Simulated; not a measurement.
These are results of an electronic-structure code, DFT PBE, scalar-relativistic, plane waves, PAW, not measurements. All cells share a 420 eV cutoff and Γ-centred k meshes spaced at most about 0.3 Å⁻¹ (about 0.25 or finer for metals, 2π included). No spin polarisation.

All energies are static (0 K, no zero-point motion).

Two relaxed structures of BeCd4Te:

A.

```yaml
crystal:
  lattice:
    - [3.87462, 0.00000, 0.00000]
    - [0.00000, 3.87462, 0.00000]
    - [0.00000, 0.00000, 21.17357]
  atoms:
    - { symbol: Be, position: [0.50000, 0.50000, 0.00000] }
    - { symbol: Be, position: [0.00000, 0.00000, 0.00000] }
    - { symbol: Cd, position: [0.50000, 0.00000, 0.24498] }
    - { symbol: Cd, position: [0.50000, 0.00000, 0.39277] }
    - { symbol: Cd, position: [0.00000, 0.50000, 0.30851] }
    - { symbol: Cd, position: [0.00000, 0.50000, 0.45968] }
    - { symbol: Cd, position: [0.50000, 0.00000, 0.69149] }
    - { symbol: Cd, position: [0.50000, 0.00000, 0.54033] }
    - { symbol: Cd, position: [0.00000, 0.50000, 0.75502] }
    - { symbol: Cd, position: [0.00000, 0.50000, 0.60723] }
    - { symbol: Te, position: [0.50000, 0.00000, 0.92698] }
    - { symbol: Te, position: [0.00000, 0.50000, 0.07301] }
```

B.

```yaml
crystal:
  lattice:
    - [4.48425, -4.55309, 0.00000]
    - [4.48425, 4.55309, 0.00000]
    - [0.00000, 0.00000, 4.13529]
  atoms:
    - { symbol: Be, position: [0.50000, 0.50000, 0.50000] }
    - { symbol: Cd, position: [0.76115, 0.76115, 0.50000] }
    - { symbol: Cd, position: [0.23885, 0.23885, 0.50000] }
    - { symbol: Cd, position: [0.33039, 0.66961, 0.00000] }
    - { symbol: Cd, position: [0.66961, 0.33039, 0.00000] }
    - { symbol: Te, position: [0.00000, 0.00000, 0.00000] }
```

**Question.** Which form is favoured at zero pressure, and by what margin per atom?

**Answer.** A is lower, by 170 meV/atom. A has space group P4/nmm (No. 129), 26.5 Å³/atom and no gap on its mesh; B has space group Cmmm (No. 65), 28.1 Å³/atom and no gap. Counting Be or Cd atoms around Te (for each partner element, those within 1.25 times its shortest distance or 1.15 times the sum of covalent radii, where it is the nearest in units of that sum or under 1.3), A has Te 4 and B has Te 6. In A, Be is surrounded by 4 Te at 2.48 Å and 4 Be at 2.74 Å; Cd on its first site is surrounded by 5 Cd at 3.05–3.13 Å; around Te lie 4 Be at 2.48 Å; 3 more sites not described. In B, around Be lie 2 Cd at 2.34 Å and 4 Cd at 2.58 Å; Cd on a site of symmetry 2mm has 1 Be at 2.34 Å and 2 Te at 2.98 Å; Te is surrounded by 6 Cd at 2.98–3.01 Å; 1 more site not described. Both come from invented guesses.

Spin–orbit coupling, which can matter for Te, is left out. Cells relaxed within their symmetry can be saddle points.
